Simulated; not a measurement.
# CsGeI3: single run

input.yaml:

```yaml
crystal:
  lattice:
    - [6.11082792, 0.11586394, 0.04452903]
    - [0.11586394, 6.28271083, -0.05016817]
    - [0.04452903, -0.05016817, 6.14468572]
  atoms:
    - { symbol: Ge, position: [0.057154, 0.979082, 0.012289] }
    - { symbol: Cs, position: [0.496334, 0.529847, 0.482506] }
    - { symbol: I, position: [0.505372, 0.017372, 0.003245] }
    - { symbol: I, position: [0.000689, 0.587798, 0.025996] }
    - { symbol: I, position: [0.100503, 0.977964, 0.482945] }
kpoints:
  mp_grid: { grid: [1, 1, 1], shift: [0.0, 0.5, 0.0] }
magnetization:
  spin_polarized: false
scf:
  occupations: { method: fermi_dirac }
hamiltonian:
  pseudopotentials: { kind: paw }
  xc: pbesol
basis:
  ecutwfc: 500
output:
  forces: true
  stress: true
  eigenvalues: true
```

The command:

```bash
dft run input.yaml --threads 1 --pin off --max-ram 2560MiB --backend cpu --events-out ev --progress --plain --runs-dir out
```

Origin of the cell: a known structure type with other elements, at an estimated volume, so it need not be a known compound.

The smearing width isn't typed, so it takes its default of 0.1 eV.

Output (shortened):

```
Pseudopotentials: kind: paw
Pseudopotential: Ge, paw, valence charge 14, recommended cutoff 420 eV (normal), Ge.paw
Pseudopotential: Cs, paw, valence charge 9, recommended cutoff 420 eV (normal), Cs.paw
Pseudopotential: I, paw, valence charge 17, recommended cutoff 420 eV (normal), I.paw
Functional definition: PBEsol
  exchange = pbesol_x
  correlation = pbesol_c
Crystal: 5 atoms, lattice volume = 235.799 Å³
Basis set: ecut = 500 eV, 5979 PW (Γ), exchange–correlation on 90×96×90 points (8 copies of the dense FFT grid, shifted against one another)
Bands: 45, of which v1, the nominal top of the filled ones, is band 37 counted from 1 (36 counted from 0)
Symmetry: 1 space group operations
Space group: P1 (ITA 1), of the structure as read, at distance tolerance 6.2e-5 Å
k-points: 1
[… 8 lines left out …]
Initial density: superposition of atomic densities (neutral atoms: chi_scale 0, normalization atom), corrected by the library's trained network
Functional: x = pbesol(κ = 0.804, μ = 0.123457), c = pbesol(β = 0.046)
SCF iter   1: F=—  HF=-32141.433053 eV  Δρ=8.01e-3  dr2=3.27e-1
SCF iter   2: F=—  HF=-32141.356791 eV  Δρ=3.84e-3  dr2=6.04e-2  defer=1
SCF iter   3: F=—  HF=-32141.353524 eV  Δρ=1.16e-3  dr2=4.07e-3
SCF iter   4: F=—  HF=-32141.355459 eV  Δρ=5.00e-4  dr2=7.82e-4
SCF iter   5: F=—  HF=-32141.355479 eV  Δρ=1.51e-4  dr2=1.13e-4
SCF iter   6: F=—  HF=-32141.355542 eV  Δρ=6.73e-5  dr2=1.87e-5
SCF iter   7: F=—  HF=-32141.355481 eV  Δρ=2.13e-5  dr2=2.40e-6
SCF iter   8: F=—  HF=-32141.355484 eV  Δρ=6.16e-6  dr2=1.19e-7
SCF iter   9: F=-32141.355484 eV  HF=-32141.355484 eV  Δρ=1.82e-6  dr2=9.46e-9
SCF 1 converged in 9 iterations: F = -32141.355484 eV  dr2 = 9.46e-9
SCF converged after 9 iterations
Free energy (F): -32141.355484 eV
Harris-Foulkes:  -32141.355484 eV  (|F-HF|=1.13e-8)
Internal energy: -32141.355484 eV  (E = F + TS)
E sigma→0 (E₀):  -32141.355484 eV
Entropy (-TS):   -0.000000 eV (-0.000 meV/atom)
[… 18 lines left out …]
  atom   1  Ge    -0.478759     0.333070    -0.378741
  atom   2  Cs     0.325351    -0.109995    -0.015682
  atom   3  I      1.077756     0.228659    -0.079250
  atom   4  I     -0.009994    -1.064587    -0.063902
  atom   5  I     -0.914310     0.612796     0.537584
  max |Σ_I F_I| component: 5.77e-5 eV/Å
--- Stress (GPa, compression-positive) ---
       -2.268858      -0.048666      -0.364419
       -0.048666       2.944789       0.176506
       -0.364419       0.176505      -3.283067
  P = ⅓ Tr σ = -0.8690 GPa (-8.690 kbar)
```

Caveats: no spin-orbit coupling, though heavy elements are present; settings drawn outside the advised range, so the result may not be the system's.

Time: 3.4 s on 1 thread of Intel(R) Xeon(R) Platinum 8259CL CPU @ 2.50GHz (Skylake/Cascade Lake), on a shared host, peak memory 0.49 GiB, from the program's own first density.
